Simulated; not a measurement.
# Structure relaxation of Ta2Mo

Computed with an electronic-structure code, DFT PBE, scalar-relativistic, plane waves, PAW. Cutoff 420 eV, Γ-centred k mesh, Gaussian smearing, no spin polarisation in the final step.

The start puts Ta2Mo on the cuprite structure type (Pn-3m, No. 224), with Mo in place of O, Ta in place of Cu, at a guessed volume.

```yaml
crystal:
  lattice:
    - [4.77148, 0.00000, 0.00000]
    - [0.00000, 4.77148, 0.00000]
    - [0.00000, 0.00000, 4.77148]
  atoms:
    - { symbol: Ta, position: [0.25000, 0.25000, 0.25000] }
    - { symbol: Ta, position: [0.25000, 0.75000, 0.75000] }
    - { symbol: Ta, position: [0.75000, 0.75000, 0.25000] }
    - { symbol: Ta, position: [0.75000, 0.25000, 0.75000] }
    - { symbol: Mo, position: [0.00000, 0.00000, 0.00000] }
    - { symbol: Mo, position: [0.50000, 0.50000, 0.50000] }
```

Steps on the 4×4×4 mesh (6 atoms). 6 of 6 steps are shown, and the free energy counts from the last. Trial steps that were taken back and renewals of the plane-wave basis can be among the rows.

```
step  ΔF (meV/atom) V (Å³/atom) P (GPa)
   1         1421.9        18.11    75.66
   2          486.2        20.88    35.54
   3           74.7        23.93    10.57
   4           12.3        25.51     2.62
   5            7.4        26.18    -0.12
   6            0.0        26.18     0.19
```

A final relaxation ran on a 8×8×8 mesh. The relaxed crystal, Pn-3m (No. 224):

```
Ta Mo
1.0
     5.40507    0.00000    0.00000
     0.00000    5.40507    0.00000
     0.00000    0.00000    5.40507
Ta Mo
4 2
Direct
  0.25000 0.25000 0.25000
  0.25000 0.75000 0.75000
  0.75000 0.75000 0.25000
  0.75000 0.25000 0.75000
  0.00000 0.00000 0.00000
  0.50000 0.50000 0.50000
```

```
Volume per atom          : 26.32 Å³
Density                  : 9.63 g/cm³
Energy over the elements : 2.79 eV/atom
Gap on the 8×8×8 mesh    : 0 eV (a metal)
```

Energies over the elements count from the elements' standard structures at the same level, with no empirical corrections.

The final run used a 8×8×8 mesh on its 6-atom cell and 0.10 eV smearing. The k mesh leaves about 4 meV/atom of noise in metals. Spin–orbit coupling is left out.

A later test with randomly moved atoms lowered the energy by 2872 meV/atom on a coarse mesh, so it isn't stable against such moves and is likely a saddle point held by symmetry.

Cost: 6 runs of about 19 core-minutes in all, on Arm Neoverse V1 (shared hosts).